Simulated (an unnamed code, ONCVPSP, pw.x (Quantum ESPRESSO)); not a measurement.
## What a changed setting does to a pw.x run (bcc Ra)

Potential: optimised norm-conserving Vanderbilt (ONCV), ONCVPSP 4.0.1.1 (patched build), PBEsol; core [Xe] 4f14 5d10, reference 6s2 6p6 7s1 7p1; waves: 6s+7s: rc 2.40 bohr, ncon 4, nbas 9, qcut 3.8 1/bohr, 2 projectors; 6p+7p: rc 3.20 bohr, ncon 4, nbas 7, qcut 3.4 1/bohr, 2 projectors; d scattering state at 0.04 Ha: rc 3.15 bohr, ncon 3, nbas 5, qcut 3.3 1/bohr, 1 projector; local part: polynomial inside 2.30 bohr (lpopt 5, dvloc0 0 Ha); core correction: Teter function fitted to the true core (icmod 2), fcfact 0.2. In the d channel the program set the typed energies aside and used 0.050 Ha.

The reference run (k-mesh 9³, cutoffs 60/240 Ry, Fermi–Dirac 0.01 Ry, mixing_beta 0.4, conv_thr 1e-9, no spin) gives -0.38 GPa at 68.232 Å³/atom, where all-electron LAPW gives -0.37 GPa. This run, with its own iteration cap, changes ecutwfc (ecutrho with it) to 5, a wrong or extreme entry chosen on purpose.

```
&control
  calculation='scf', prefix='x', pseudo_dir='./', outdir='./tmp', tstress=.true., disk_io='none'
/
&system
  ibrav=0, nat=1, ntyp=1, ecutwfc=5, ecutrho=20, nbnd=12,
  occupations='smearing', smearing='fd', degauss=0.01
/
&electrons
  conv_thr=1e-09, mixing_beta=0.4, electron_maxstep=70
/
ATOMIC_SPECIES
Ra 1.0 Ra.UPF
CELL_PARAMETERS angstrom
  -2.57420247 2.57420247 2.57420247
  2.57420247 -2.57420247 2.57420247
  2.57420247 2.57420247 -2.57420247
ATOMIC_POSITIONS crystal
Ra 0.0000 0.0000 0.0000
K_POINTS automatic
9 9 9 0 0 0
```

```bash
pw.x < Ra.scf.in > Ra.scf.out
```

Question: How does the run end?

Answer: It converges in 7 iterations; the free energy moves by +5.28 eV/atom and the pressure by -24.82 GPa. The result is not a property of the crystal.

```
Message from routine setup:
     using ibrav=0 with symmetry is DISCOURAGED, use correct ibrav instead
     lattice parameter (alat)  =       8.4256  a.u.
     unit-cell volume          =     460.4524 (a.u.)^3
     number of electrons       =        10.00
     number of Kohn-Sham states=           12
     kinetic-energy cutoff     =       5.0000  Ry
     charge density cutoff     =      20.0000  Ry
     scf convergence threshold =      1.0E-09
     Exchange-correlation= PBESOL
     number of k points=    35  Fermi-Dirac smearing, width (Ry)=  0.0100
     iteration #  1     ecut=     5.00 Ry     beta= 0.40
     total energy              =     -56.31528360 Ry
     estimated scf accuracy    <       0.07235155 Ry
     iteration #  2     ecut=     5.00 Ry     beta= 0.40
     total energy              =     -56.31316729 Ry
     estimated scf accuracy    <       0.01257263 Ry
     iteration #  3     ecut=     5.00 Ry     beta= 0.40
     total energy              =     -56.31514952 Ry
     estimated scf accuracy    <       0.00031768 Ry
     iteration #  4     ecut=     5.00 Ry     beta= 0.40
     total energy              =     -56.31515615 Ry
     estimated scf accuracy    <       0.00000464 Ry
     iteration #  5     ecut=     5.00 Ry     beta= 0.40
     total energy              =     -56.31515593 Ry
     estimated scf accuracy    <       0.00000169 Ry
     iteration #  6     ecut=     5.00 Ry     beta= 0.40
     total energy              =     -56.31515627 Ry
     estimated scf accuracy    <       0.00000017 Ry
     iteration #  7     ecut=     5.00 Ry     beta= 0.40
     the Fermi energy is     6.1061 ev
!    total energy              =     -56.31515629 Ry
     estimated scf accuracy    <          3.7E-10 Ry
     smearing contrib. (-TS)   =      -0.00545175 Ry
     The total energy is F=E-TS. E is the sum of the following terms:
     one-electron contribution =     -10.47486256 Ry
     hartree contribution      =       7.29489123 Ry
     xc contribution           =     -15.72398460 Ry
     ewald contribution        =     -37.40574861 Ry
     convergence has been achieved in   7 iterations
          total   stress  (Ry/bohr**3)                   (kbar)     P=     -251.99
     Message from routine punch:
     Nothing written, as per user request (disk_io='none')
```

The run took about 0.7 s on one core of a shared host (Neoverse-N1, 64 threads, 124 GiB, load 56).

Quantum ESPRESSO was version 7.5.
